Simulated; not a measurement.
BeCd₃S₄: a first pass over candidate cells

Theory: DFT PBE, scalar-relativistic, plane waves, PAW. The screen uses 420 eV, coarse Γ-centred meshes (up to 0.6 Å⁻¹ on the start cell), Gaussian smearing of 0.15 eV, tolerances of 0.08 eV/Å and 0.8 GPa and 16 steps at most, with the symmetry of each start kept. No spin polarisation. Energies are free energies per atom, good to about 0.1 eV/atom between metallic cells, end volumes are rough, and groups of ends are read at 0.1 Å.

The candidates are structure types from databases with the species swapped, cells proposed by chemical analogy and random cells on Wyckoff sites, with guessed sizes.

```tsv
#	made from	sites	V start (Å³/atom)
1	random sites (I4/mmm)	Be 2a; Cd 4d, 2b; S 4e, 4e	22.1
2	proposed by analogy (Pmn2_1)	Be 2a; Cd 4b, 2a; S 2a, 2a, 4b	20.7
3	random sites (F-43m)	Be 4d; Cd 4b, 4a, 4c; S 16e	24.6
4	proposed by analogy (P-4m2)	Be 1a; Cd 1d, 2f; S 2g, 2g	20.7
5	random sites (P4/mmm)	Be 1b; Cd 2e, 1d; S 4n	26.5
6	MnB4W3 cell (Pmm2)	Be 1a; Cd 1b, 1d, 1c; S 1a, 1b, 1d, 1c	18.1
7	proposed by analogy (P-43m)	Be 1a; Cd 3c; S 4e	20.7
8	random sites (P4mm)	Be 1a; Cd 1a, 1b, 1a; S 1a, 2c, 1b	22.1
9	random sites (P4/mmm)	Be 1d; Cd 2e, 1c; S 2f, 1a, 1b	23.0
10	random sites (Pm-3m)	Be 1a; Cd 3c; S 3d, 1b	23.2
11	random sites (Pm-3m)	Be 1b; Cd 3c; S 3d, 1a	23.6
12	Ti3MoAs4 cell (P-3m1)	Be 1a; Cd 1b, 2c; S 2d, 2d	19.2
13	random sites (P6/mmm)	Be 1b; Cd 3g; S 3f, 1a	21.7
14	random sites (P-6m2)	Be 1a; Cd 3j; S 1d, 1b, 1c, 1e	25.9
15	proposed by analogy (I-42m)	Be 2a; Cd 2b, 4d; S 8i	20.7
16	proposed by analogy (P-42_1c)	Be 2b; Cd 4d, 2a; S 8e	20.7
17	CaCd3O4 cell (P4/mmm)	Be 1a; Cd 2h, 1b; S 2g, 1c, 1d	17.6
18	random sites (Cmmm)	Be 2b; Cd 4l, 2d; S 4j, 4h	26.5
19	random sites (P4/mmm)	Be 1b; Cd 2g, 1c; S 4j	26.1
20	VAg3O4 cell (I-42m)	Be 2a; Cd 4d, 2b; S 8i	23.5
21	TaTl3S4 cell (I-43m)	Be 2a; Cd 6b; S 8c	23.5
22	random sites (Cmmm)	Be 2a; Cd 4i, 2c; S 4k, 4h	26.6
23	TaCu3Se4 cell (P-43m)	Be 1a; Cd 3d; S 4e	23.5
```

Task: Rank the ends, and say which starts fall together.

Result: The lowest end has space group Pmn2_1 (No. 31) and 22.5 Å³/atom; only candidate 2 reaches it. The lowest start before relaxing, candidate 15, ends close behind. 3 other ends lie within 0.1 eV/atom of it, so the top isn't resolved yet.

```csv
#,E start (eV/atom),E end (eV/atom),end group,V end (Å³/atom),finished,same end as
2,0.14,0.00,Pmn2_1,22.5,yes,-
20,0.09,0.00,I-42m,22.5,yes,-
15,0.05,0.00,I-42m,22.4,yes,20
7,0.08,0.04,P-43m,22.4,yes,-
4,0.13,0.07,P-4m2,22.7,yes,-
23,0.31,0.13,P-43m,30.1,yes,-
16,0.32,0.22,P-42_1c,20.5,yes,-
21,0.47,0.30,I-43m,18.9,yes,-
12,0.49,0.33,P-3m1,18.8,yes,-
17,0.48,0.36,P4/mmm,19.3,yes,-
10,0.55,0.42,Pm-3m,19.4,yes,-
6,1.43,0.48,Pmm2,22.9,yes,-
1,2.35,0.51,I4/mmm,22.9,yes,-
8,2.41,0.76,P4mm,23.4,yes,-
11,0.98,0.86,Pm-3m,19.4,yes,-
9,0.96,0.86,Pm-3m,19.4,yes,11
22,5.09,1.03,Cmmm,28.0,stopped early,-
13,1.19,1.09,P6/mmm,18.6,yes,-
18,3.44,1.13,Cmmm,42.4,yes,-
3,2.20,1.16,F-43m,34.3,yes,-
19,3.15,1.19,P4/mmm,43.1,yes,-
5,1.91,1.27,P4/mmm,25.6,stopped early,-
14,5.13,1.40,P-6m2,33.9,stopped early,-
```

Energies count from the lowest end; groups are read at 0.1 Å. Cells stopped early, at the step cap or the time limit, are upper bounds. Ends are matched loosely, so a merged end can be a slightly distorted copy, and ends listed apart can be strained forms of one structure.

The runs shown took about 17 CPU minutes on Intel(R) Xeon(R) Platinum 8259CL CPU @ 2.50GHz (Skylake/Cascade Lake), a shared host. Some candidate types were left out of the draw beforehand, so a known form may be missing.
